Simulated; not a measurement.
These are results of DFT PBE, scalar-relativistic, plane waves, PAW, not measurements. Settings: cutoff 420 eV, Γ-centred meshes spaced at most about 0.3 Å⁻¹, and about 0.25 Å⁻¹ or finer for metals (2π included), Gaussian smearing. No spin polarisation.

Each guess is relaxed in cell and atoms at zero pressure, on a coarse mesh first where it starts far from rest and then on a converged one. The steps can't lower the symmetry of the start, but it can rise. Energies are static (0 K, no zero-point motion).

Two unrelaxed guesses for Al₃Sb₂P:

A.

Space group P6mm (No. 183). a = 4.818 Å, b = 4.818 Å, c = 6.497 Å, α = 90.00°, β = 90.00°, γ = 120.00°
```json
{"atom": "Al", "site": "3c", "symmetry": "2mm", "x": "0.5000", "y": "0.0000", "z": "0.8115"}
{"atom": "Sb", "site": "2b", "symmetry": "3m.", "x": "0.3333", "y": "0.6667", "z": "0.3891"}
{"atom": "P", "site": "1a", "symmetry": "6mm", "x": "0.0000", "y": "0.0000", "z": "0.6858"}
```

B.

Space group P4mm (No. 99). a = 3.700 Å, b = 3.700 Å, c = 8.052 Å, α = 90.00°, β = 90.00°, γ = 90.00°
```csv
atom,site,symmetry,x,y,z
Al,2c,2mm.,0.5000,0.0000,0.9983
Al,1a,4mm,0.0000,0.0000,0.3793
Sb,1b,4mm,0.5000,0.5000,0.2666
Sb,1a,4mm,0.0000,0.0000,0.7339
P,1b,4mm,0.5000,0.5000,0.6236
```

**Question.** Where do they end, and which end is lower?

**Answer.** B ends lower, by 139 meV/atom. A: P6mm at 21.8 Å³/atom → P6/mmm at 23.0 Å³/atom; B: P4mm at 18.4 Å³/atom → P4mm at 23.8 Å³/atom. Counting P or Sb atoms around Al (for each partner element, those within 1.25 times its shortest distance or 1.15 times the sum of covalent radii, where it is the nearest in units of that sum or under 1.3; a plus sign parts groups by distance over the sum of covalent radii; a slash parts the counts of unlike sites), the end of A has Al 6 and the end of B has Al 2/1+4. End of A. Conventional cell: a = 5.299 Å, c = 5.687 Å. Al has 4 Al at 2.65 Å, 2 P at 2.65 Å and 4 Sb at 3.23 Å; Sb is surrounded by 3 Sb at 3.06 Å and 6 Al at 3.23 Å; P is surrounded by 6 Al at 2.65 Å. End of B. Conventional cell: a = 4.078 Å, c = 8.599 Å. Al on a site of symmetry 2mm is surrounded by 2 P at 2.48 Å, 2 Al at 2.66 Å and 4 Al at 2.88 Å; around Sb on its first site lie 4 Sb at 3.17 Å and 4 Al at 3.19 Å; around P lie 4 Al at 2.48 Å; 2 more sites not described.

Ends held by symmetry can be saddle points. Even the lowest of the cells shown lies +0.08 eV/atom against the elements. No dispersion correction is applied, so the spacing and binding between layers, chains or molecules are poorly described (P4mm), and this can change margins and order among such cells. These runs have no spin–orbit coupling, which can matter for Sb. Some types were kept out of the candidates beforehand, so the set may lack a known form.
